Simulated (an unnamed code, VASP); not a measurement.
**Cross-check of PbS between VASP and the unnamed code**

Wanted: the spread between two codes on one cell, functional and k mesh. The cell is taken from a series of runs on this material, whose earlier steps may have relaxed, scaled, displaced or heated it; both programs get it as it stands.

Method: plane waves, with VASP 6.6.1 beside it; PBE, in the unnamed code.

**1. Set-up**

The structure is cubic, space group Fm-3m (No. 225). The conventional cell has a = 5.936 Å, b = 5.936 Å, c = 5.936 Å, α = 90.00°, β = 90.00°, γ = 90.00°. Pb has 6 S at 2.97 Å nearest. S has 6 Pb at 2.97 Å nearest. Farther neighbours and most contacts between anions are not listed.

**2. VASP: relaxation of cell and atoms, PBE**

The relaxed volume is the usual yardstick between codes: in a stiff, nearly cubic crystal its relative difference is about their pressure difference at one cell divided by the bulk modulus.

Lines of VASP's logs that name or quote its potential files are left out.

The input, INCAR:

```
SYSTEM = PbS
PREC = Accurate ; ENCUT = 600
EDIFF = 1E-6 ; ISMEAR = -1
SIGMA = 0.02 ; LREAL = .FALSE.
LASPH = .TRUE. ; NELM = 80
ALGO = Normal ; ISIF = 3
LWAVE = .FALSE. ; LCHARG = .FALSE.
GGA = PE ; IBRION = 2
NSW = 60 ; EDIFFG = -0.003
```

The input, POSCAR:

```
PbS
1.0
    0.0000000000      2.9680000000      2.9680000000
    2.9680000000      0.0000000000      2.9680000000
    2.9680000000      2.9680000000      0.0000000000
Pb S
1 1
Direct
    0.0000000000      0.0000000000      0.0000000000
    0.5000000000      0.5000000000      0.5000000000
```

The input, KPOINTS:

```
Automatic mesh
0
G
  10 10 10
  0 0 0
```

PAW data sets: Pb_d and S (PBE family, release 64).

Started as:

```
mpirun -np 1 vasp_std > vasp.out
```

Numbers of over 12 decimals in the logs are rounded to 6 here.

Log:

```text
[banner, memory and clock lines left out]
POSCAR found type information on POSCAR PbS
 POSCAR found :  2 types and       2 ions
 LDA part: xc-table for (Slater+PW92), standard interpolation
 POSCAR, INCAR and KPOINTS ok, starting setup
 FFT: planning ... GRIDC
 FFT: planning ... GRID_SOFT
 FFT: planning ... GRID
 WAVECAR not read
 entering main loop
N       E                     dE             d eps       ncg     rms          rms(c)
DAV:   1     0.166967760430E+03    0.16697E+03   -0.10749E+04  1316   0.166E+03
DAV:   2     0.560335828403E+01   -0.16136E+03   -0.15750E+03  1400   0.379E+02
DAV:   3    -0.882920290154E+01   -0.14433E+02   -0.14174E+02  1748   0.112E+02
DAV:   4    -0.922794647207E+01   -0.39874E+00   -0.39823E+00  1450   0.209E+01
DAV:   5    -0.924251029347E+01   -0.14564E-01   -0.14564E-01  1918   0.417E+00    0.462E+00
DAV:   6    -0.875321541309E+01    0.48929E+00   -0.14927E+00  2008   0.971E+00    0.327E+00
DAV:   7    -0.875391483027E+01   -0.69942E-03   -0.15138E-01  1424   0.225E+00    0.185E+00
DAV:   8    -0.875755211207E+01   -0.36373E-02   -0.15570E-02  1436   0.162E+00    0.223E-01
DAV:   9    -0.875723410453E+01    0.31801E-03   -0.30672E-03  2078   0.576E-01    0.887E-02
DAV:  10    -0.875740582922E+01   -0.17172E-03   -0.33356E-04  1394   0.128E-01    0.475E-02
DAV:  11    -0.875741406855E+01   -0.82393E-05   -0.77293E-05  1690   0.110E-01    0.171E-02
DAV:  12    -0.875741506862E+01   -0.10001E-05   -0.47097E-06  1604   0.219E-02    0.167E-03
DAV:  13    -0.875741517789E+01   -0.10927E-06   -0.12228E-07   886   0.493E-03
   1 F= -.87574152E+01 E0= -.87574150E+01  d E =-.875742E+01
       N       E                     dE             d eps       ncg     rms          rms(c)
DAV:   1    -0.919426370965E+01   -0.43685E+00   -0.14326E+01  1622   0.735E+01    0.369E+00
DAV:   2    -0.883044383416E+01    0.36382E+00   -0.77686E-01  1604   0.156E+01    0.135E+00
DAV:   3    -0.876770279614E+01    0.62741E-01   -0.26644E-01  1622   0.913E+00    0.299E-01
DAV:   4    -0.876800954953E+01   -0.30675E-03   -0.59409E-03  1336   0.743E-01    0.169E-01
DAV:   5    -0.876804008521E+01   -0.30536E-04   -0.77882E-04  1658   0.324E-01    0.648E-02
DAV:   6    -0.876803596485E+01    0.41204E-05   -0.79250E-05  1722   0.133E-01    0.119E-02
DAV:   7    -0.876803833630E+01   -0.23714E-05   -0.12898E-05  1394   0.530E-02    0.415E-03
DAV:   8    -0.876804007806E+01   -0.17418E-05   -0.10545E-06  1030   0.154E-02    0.168E-03
DAV:   9    -0.876804016708E+01   -0.89028E-07   -0.20811E-07   814   0.452E-03
   2 F= -.87680402E+01 E0= -.87680402E+01  d E =-.106250E-01
       N       E                     dE             d eps       ncg     rms          rms(c)
DAV:   1    -0.879925167769E+01   -0.31212E-01   -0.93757E-01  1616   0.175E+01    0.998E-01
DAV:   2    -0.877344913514E+01    0.25803E-01   -0.54424E-02  1604   0.425E+00    0.349E-01
DAV:   3    -0.876938795321E+01    0.40612E-02   -0.17613E-02  1628   0.236E+00    0.938E-02
DAV:   4    -0.876943686305E+01   -0.48910E-04   -0.40888E-04  1386   0.187E-01    0.491E-02
DAV:   5    -0.876945810996E+01   -0.21247E-04   -0.65800E-05  1676   0.107E-01    0.191E-02
DAV:   6    -0.876946112893E+01   -0.30190E-05   -0.95518E-06  1646   0.452E-02    0.331E-03
DAV:   7    -0.876945955865E+01    0.15703E-05   -0.87878E-07   952   0.137E-02    0.135E-03
DAV:   8    -0.876945904080E+01    0.51785E-06   -0.13885E-07   706   0.579E-03
   3 F= -.87694590E+01 E0= -.87694590E+01  d E =-.120439E-01
[... lines that VASP prints between these steps are left out, but for these:]
 reached required accuracy - stopping structural energy minimisation
```

Parts of OUTCAR (step 2):

```text
 ion  position               nearest neighbor table
   1  0.000  0.000  0.000-   2 2.97   2 2.97   2 2.97   2 2.97   2 2.97   2 2.97
   2  0.500  0.500  0.500-   1 2.97   1 2.97   1 2.97   1 2.97   1 2.97   1 2.97

----------------------------------------------------------------------------------------

  volume of cell :      52.2904

  direct lattice vectors                    reciprocal lattice vectors
     0.000000000  2.968000000  2.968000000    -0.168463612  0.168463612  0.168463612
     2.968000000  0.000000000  2.968000000     0.168463612 -0.168463612  0.168463612
     2.968000000  2.968000000  0.000000000     0.168463612  0.168463612 -0.168463612

 Following reciprocal coordinates:
            Coordinates               Weight
  0.000000  0.000000  0.000000      1.000000
  0.100000  0.000000  0.000000      8.000000
  0.200000  0.000000  0.000000      8.000000
  0.300000  0.000000  0.000000      8.000000
  0.400000  0.000000  0.000000      8.000000
  0.500000  0.000000  0.000000      4.000000
  0.100000  0.100000  0.000000      6.000000
  0.200000  0.100000  0.000000     24.000000
  0.300000  0.100000  0.000000     24.000000
  0.400000  0.100000  0.000000     24.000000
  0.500000  0.100000  0.000000     24.000000
 -0.400000  0.100000  0.000000     24.000000
 -0.300000  0.100000  0.000000     24.000000
 -0.200000  0.100000  0.000000     24.000000
 -0.100000  0.100000  0.000000     12.000000
  0.200000  0.200000  0.000000      6.000000
  0.300000  0.200000  0.000000     24.000000
  0.400000  0.200000  0.000000     24.000000
  0.500000  0.200000  0.000000     24.000000
 -0.400000  0.200000  0.000000     24.000000
 -0.300000  0.200000  0.000000     24.000000
 -0.200000  0.200000  0.000000     12.000000
  0.300000  0.300000  0.000000      6.000000
  0.400000  0.300000  0.000000     24.000000
 [... further k-points ...]
   k-points           NKPTS =     47   k-points in BZ     NKDIM =     47   number of bands    NBANDS=     14
[...]
1     -11.4584      2.00000
      2     -11.4464      2.00000
      3     -11.4339      2.00000
      4     -11.4030      2.00000
      5     -11.3959      2.00000
      6      -6.7516      2.00000
      7      -3.1965      2.00000
      8       3.1833      2.00000
      9       3.4755      2.00000
     10       4.6462      2.00000
     11       6.4023      0.00000
     12       7.7383      0.00000
     13       8.0659      0.00000
     14      13.4473      0.00000

 k-point    12 :      -0.4000    0.1000    0.0000
  band No.  band energies     occupation
      1     -11.4552      2.00000
      2     -11.4473      2.00000
      3     -11.4337      2.00000
      4     -11.4011      2.00000
      5     -11.4007      2.00000
      6      -6.8051      2.00000
      7      -3.1201      2.00000
      8       2.9845      2.00000
      9       3.6649      2.00000
     10       4.8673      2.00000
     11       6.2434      0.00000
     12       7.5142      0.00000
     13       8.3497      0.00000
     14      13.4904      0.00000

 k-point    13 :      -0.3000    0.1000    0.0000
  band No.  band energies     occupation
      1     -11.4478      2.00000
      2     -11.4439      2.00000
      3     -11.4351      2.00000
      4     -11.4111      2.00000
      5     -11.4046      2.00000
      6      -7.1017      2.00000
      7      -2.6346      2.00000
      8       2.8671      2.00000
      9       3.7511      2.00000
     10       4.8193      2.00000
     11       6.5781      0.00000
     12       7.6895      0.00000
     13       8.8390      0.00000
     14      12.7702      0.00000

 k-point    14 :      -0.2000    0.1000    0.0000
  band No.  band energies     occupation
      1     -11.4397      2.00000
      2     -11.4373      2.00000
      3     -11.4373      2.00000
      4     -11.4234      2.00000
      5     -11.4119      2.00000
      6      -7.4498      2.00000
      7      -1.9814      2.00000
      8       2.8956      2.00000
      9       3.6957      2.00000
     10       4.4393      2.00000
     11       7.4431      0.00000
     12       8.2640      0.00000
     13       9.3973      0.00000
     14      12.4077      0.00000

 [... further k-points ...]

------------------------ aborting loop because EDIFF is reached ----------------------------------------

  FORCE on cell =-STRESS in cart. coord.  units (eV):
  Direction    XX          YY          ZZ          XY          YZ          ZX
  --------------------------------------------------------------------------------------
  augment   105.21719   105.21719   105.21719    -0.00001    -0.00001    -0.00001
  -------------------------------------------------------------------------------------
  Total        0.0019896      0.0019896      0.0019896      0.0000000      0.0000000      0.0000000
  in kB        0.0588059      0.0588059      0.0588059      0.0000000      0.0000000      0.0000000
  external PRESSURE =       0.0588059 kB  Pullay stress =       0.0000000 kB

 VOLUME and BASIS-vectors are now :
 -----------------------------------------------------------------------------
  energy-cutoff  :      600.00
  volume of cell :       54.21
      direct lattice vectors                 reciprocal lattice vectors
    -0.000000000  3.003840370  3.003840370    -0.166453586  0.166453586  0.166453586
     3.003840370  0.000000000  3.003840370     0.166453586 -0.166453586  0.166453586
     3.003840370  3.003840370  0.000000000     0.166453586  0.166453586 -0.166453586

 POSITION                                       TOTAL-FORCE (eV/Angst)
 -----------------------------------------------------------------------------------
     -0.00000      0.00000      0.00000        -0.000000     -0.000000     -0.000000
      3.00384      3.00384      3.00384         0.000000      0.000000      0.000000
 -----------------------------------------------------------------------------------
    total drift:                                0.000000      0.000000      0.000000

  FREE ENERGIE OF THE ION-ELECTRON SYSTEM (eV)
  ---------------------------------------------------
  free  energy   TOTEN  =        -8.7694590408 eV

  energy  without entropy=       -8.7694590237  energy(sigma->0) =       -8.76945903

 reached required accuracy - stopping structural energy minimisation

[... 10 further parts left out ...]
```

CONTCAR:

```
PbS
   1.00000000000000
    -0.0000000000000000    3.0038403700300624    3.0038403700300624
     3.0038403700300624    0.0000000000000000    3.0038403700300624
     3.0038403700300624    3.0038403700300624    0.0000000000000000
  Pb              S
     1     1
Direct
     0.0000000000000000    0.0000000000000000    0.0000000000000000
     0.5000000000000000    0.5000000000000000    0.5000000000000000
```

**3. The unnamed code: relaxation of cell and atoms, PBE**

The unnamed code runs on its default PAW (the set named soft_2) files.

The same cell, functional, mesh and smearing now go to the unnamed code, which takes its cutoff from its data sets.

The input, input.yaml:

```yaml
crystal:
  lattice:
    - [0.0, 2.968, 2.968]
    - [2.968, 0.0, 2.968]
    - [2.968, 2.968, 0.0]
  atoms:
    - { symbol: Pb, position: [0.0, 0.0, 0.0] }
    - { symbol: S, position: [0.5, 0.5, 0.5] }
hamiltonian:
  xc: pbe
kpoints:
  mp_grid: { grid: [10, 10, 10] }
scf:
  occupations: { method: fermi_dirac, width: 0.02 }
  convergence: { dr2_threshold: 1.0e-09 }
relax:
  cell: {}
  f_tol: 0.003
  max_steps: 40
```

Started as:

```
dft run input.yaml --threads 4 --pin off --max-ram 8192MiB --backend cpu --events-out ev --progress --plain --runs-dir out
```

Log:

```text
Warning: relax.cell: scf.convergence.dr2_threshold = 1e-9 eV is looser than the 2e-10 eV advised for a relaxation that steers and ends on the stress (1e-10 eV for each atom of the cell: 2). What an SCF threshold leaves in a stress goes as its square root, and in the free energy as the threshold itself, and one threshold admits the most on a small cell: [figures from the program's tests cut] Set scf.convergence.dr2_threshold to 2e-10 eV or tighter. The threshold is an SCF's pass mark: one that does not reach it within its budget of iterations ends unconverged, or closes short of it on a stop that the run arms, and scf.convergence.dr2_threshold's page says what that costs each kind of run
Engine: dft, aarch64-unknown-linux-gnu
Pseudopotentials: kind: paw
Pseudopotential: Pb, paw, valence charge 14, recommended cutoff 420 eV (normal), Pb.paw
Pseudopotential: S, paw, valence charge 6, recommended cutoff 420 eV (normal), S.paw
Functional definition: PBE
  parameter kappa = 0.804
  parameter beta = 0.066725
  exchange = pbe_x(kappa = kappa, mu = beta*pi^2/3)
  correlation = pbe_c(beta = beta)
Crystal: 2 atoms, lattice volume = 52.290 Å³
Basis set: ecut = 420 eV, 965 PW (Γ), exchange–correlation on 60×60×60 points (8 copies of the dense FFT grid, shifted against one another)
Bands: 14, of which v1, the nominal top of the filled ones, is band 10 counted from 1 (9 counted from 0)
Symmetry: 48 space group operations
Space group: Fm-3m (ITA 225), of the structure as read, at distance tolerance 3.7e-5 Å
k-points: 47 of 1000
Non-local potential: Pb, projectors of the file, l = 0: 2, l = 1: 2, l = 2: 2, l = 3: 2
Non-local potential: S, projectors of the file, l = 0: 2, l = 1: 2, l = 2: 2
PAW form: soft (Blöchl's): semilocal exchange-correlation on the pseudo side does not see the compensation charge
PAW one-centre angular grid: Pb, 590 points (default); XC on 64 Gauss nodes
PAW one-centre angular grid: S, 110 points (default); XC on 64 Gauss nodes
Initial density: superposition of atomic densities (neutral atoms: chi_scale 0, normalization atom), corrected by the library's trained network
Initial wavefunctions: pseudopotential atomic-orbital guess
Functional: x = pbe(κ = 0.804, μ = 0.219515), c = pbe(β = 0.066725)
SCF iter   1: F=—  HF=-12809.559951 eV  |F-HF|=—  |Δ(HF+E_count)|=         —  Δρ=9.12e-4  dr2=6.60e-4  ethr=1.77e-3  ⟨swp⟩=6.6  Hψ=4035  notcnv=0
preconditioner: auto → none  [insulator: Δε(μ)=0.372 eV  Ē_g=15.451 eV  σ=0.020 eV  W_gap=1.00  n_scr=14 (ndim 8)  ℏωp=23.0 eV  f_vac=0.000  D(μ)=0.00/eV (n_scr^D=0)  ε∞_Penn≈3.2]
SCF iter   2: F=—  HF=-12809.558798 eV  |F-HF|=—  |Δ(HF+E_count)|=   1.15e-3  Δρ=5.03e-4  dr2=1.62e-4  ethr=3.30e-6  ⟨swp⟩=2.2  Hψ=1590  notcnv=0
SCF iter   3: F=—  HF=-12809.558796 eV  |F-HF|=—  |Δ(HF+E_count)|=   2.36e-6  Δρ=1.71e-4  dr2=1.73e-5  ethr=8.08e-7  ⟨swp⟩=2.4  Hψ=1121  notcnv=0
SCF iter   4: F=—  HF=-12809.558803 eV  |F-HF|=—  |Δ(HF+E_count)|=   7.57e-6  Δρ=4.75e-5  dr2=9.99e-7  ethr=8.67e-8  ⟨swp⟩=2.0  Hψ=839  notcnv=0
SCF iter   5: F=—  HF=-12809.558801 eV  |F-HF|=—  |Δ(HF+E_count)|=   2.38e-6  Δρ=4.01e-6  dr2=4.38e-9  ethr=4.99e-9  ⟨swp⟩=2.0  Hψ=1091  notcnv=0
SCF iter   6: F=-12809.558801 eV  HF=-12809.558801 eV  |F-HF|=6.00e-11  |Δ(HF+E_count)|=   6.27e-9  Δρ=4.73e-7  dr2=9.93e-11  ethr=5.00e-12  ⟨swp⟩=5.0  Hψ=2434  notcnv=0
SCF 1 converged in 6 iterations: F = -12809.558801 eV  dr2 = 9.93e-11
  greatest PAW one-centre occupation: 0.982 electrons in one spin orbital (limit 2), on the Pb atom at site 0 (counted from 0), in its partial waves of l = 2
relax step   1: F+E_penalty+E_count = -12809.55880081 eV  Δ(F+E_penalty+E_count) = +0.000e0 eV  max|allowed force component| = 2.334e-30 eV/Å  Δτ_max = 0.0000 Å  P = +2.096 GPa  Ω = 52.290 Å³  (6 SCF iters, accepted)
[...]
relax step   2: F+E_penalty+E_count = -12809.56719829 eV  Δ(F+E_penalty+E_count) = -8.397e-3 eV  max|allowed force component| = 9.203e-31 eV/Å  Δτ_max = 0.0000 Å  P = -1.030 GPa  Ω = 55.358 Å³  energy of the carried Pulay correction = -2.997e-4 eV  (6 SCF iters, accepted)
[...]
relax step   3: F+E_penalty+E_count = -12809.57093830 eV  Δ(F+E_penalty+E_count) = -3.740e-3 eV  max|allowed force component| = 8.710e-31 eV/Å  Δτ_max = 0.0000 Å  P = -0.065 GPa  Ω = 54.308 Å³  energy of the carried Pulay correction = -1.991e-4 eV  (6 SCF iters, accepted)
[...]
relax step   4: F+E_penalty+E_count = -12809.57095863 eV  Δ(F+E_penalty+E_count) = -2.034e-5 eV  max|allowed force component| = 1.118e-30 eV/Å  Δτ_max = 0.0000 Å  P = +0.002 GPa  Ω = 54.239 Å³  energy of the carried Pulay correction = -1.924e-4 eV  (6 SCF iters, accepted)
[...]
relax step   5: F+E_penalty+E_count = -12809.57114778 eV  Δ(F+E_penalty+E_count) = -1.891e-4 eV  max|allowed force component| = 2.136e-30 eV/Å  Δτ_max = 0.0000 Å  P = +0.002 GPa  Ω = 54.239 Å³  stress off target by 2.39e-3 GPa  SCF on the basis re-selected at this cell (its energy is not comparable with the rows above)  (8 SCF iters)
basis re-selected at this cell: Δ(F+E_penalty+E_count) = -1.891e-4 eV, ΔP = +0.000 GPa vs the last step (what re-selecting the basis moved, of the pressure what is left beyond the Pulay correction that the steps carried, after the strain that the cell walked since its last selection, with what the two solves' SCF thresholds leave and, on support functions, any second-order correction that the steps lacked; it is no m [...]
SCF converged after 8 iterations
Free energy (F): -12809.571148 eV
Harris-Foulkes:  -12809.571148 eV  (|F-HF|=7.28e-12)
Internal energy: -12809.571148 eV  (E = F + TS)
E sigma→0 (E₀):  -12809.571148 eV
Entropy (-TS):   -0.000000 eV (-0.000 meV/atom)
Fermi energy:    8.061780 eV
--- Per-component energies (eV) ---
  E_band       = -64.776587
  E_kinetic    = 392.566225
  E_local      = -1249.963579  (includes V_loc(G=0)·N_el)
  E_nonlocal   = 378.450483
  E_hartree    = 484.659447
  E_xc         = -318.127618
  E_vxc        = -219.935489  (∫ρ·V_xc dr)
  E_paw        = -11003.277683  (= ΣΔE_a)
  E_vpaw       = -335.213172  (= ΣTr[D̂ρ^β])
  E_aug_tail   = 0.000051  (compensation charges beyond the density's cutoff)
  E_ewald      = -1493.878474
  E_smearing   = -0.000000  (= −TS)
  E_closure    = -0.000000  (closes the sum)
  Σ components = -12809.571148   (vs F -12809.571148, Δ=0.00e0)
--- Forces (eV/Å), atoms counted from 1 ---
  atom   1  Pb    -0.00000000     0.00000000    -0.00000000
  atom   2  S      0.00000000     0.00000000    -0.00000000
  max |Σ_I F_I| component: 4.19e-30 eV/Å
--- Stress (GPa, compression-positive) ---
        0.002393      -0.000000      -0.000000
       -0.000000       0.002393      -0.000000
       -0.000000      -0.000000       0.002393
  P = ⅓ Tr σ = 0.0024 GPa (0.024 kbar)
--- Relaxed structure (4 steps of the walk, 4 accepted, 1 SCFs on fresh bases) ---
  F+E_penalty+E_count = -12809.57114778 eV   max|allowed force component| = 2.136e-30 eV/Å   (the final SCF, on the basis selected at the relaxed cell)
  cell:  # Å, volume = 54.2390 Å³
    - [0, 3.004419, 3.004419]
    - [3.004419, 0, 3.004419]
    - [3.004419, 3.004419, 0]
  atoms:
    - { symbol: Pb, position: [0, 0, 0] }
    - { symbol: S, position: [0.5, 0.5, 0.5] }
```

Elapsed: 2.7 s, on 4 threads of Arm Neoverse V1, shared host; peak memory 0.36 GiB.

In the SCF lines HF is the Harris–Foulkes energy and dr2 the Hartree energy of the density residual, in eV; the loop may stop once dr2 is under the threshold and the program's other checks hold. Hψ counts applications of the Hamiltonian.

**4. Side by side**

Known differences besides the potentials themselves: the cutoff is 420 eV in the unnamed code and 600 eV in VASP; the unnamed code adds a Pulay correction to the stress that steers its cell, VASP none. Total energies have different zeros and are not compared.

The two programs side by side:

```tsv
quantity	unnamed code	VASP	difference
volume (Å³)	54.24	54.21	+0.06 %
edge a after relaxation, in the typed setting (Å)	4.249	4.248	+0.02 %
```

**5. Summary of results**

- difference in volume (relaxation of cell and atoms, PBE): 0.058 %

In words: The difference in volume is 0.058 % (relaxation of cell and atoms, PBE), within the 1.2 % picked in this series as the mark of a large difference, as far as the stopping tolerances let one tell. Such differences can come from data sets, numerical settings and the points named under the comparisons, not from the functional's error against experiment.

[Lines on the potential files, build, host, timing and source positions are cut from VASP's logs without a mark.]

[Logs are printed without paths, hosts, clocks, repeated set-up lines and the standing remarks that a program may print on its own settings, such as how far it seeks lower states.]

[Hosts, paths, dates, database ids (printed as entryN), source tags and the programs' standing remarks are cut or masked in the printed files.]

[VASP runs that did not converge can be left out without a line of their own.]
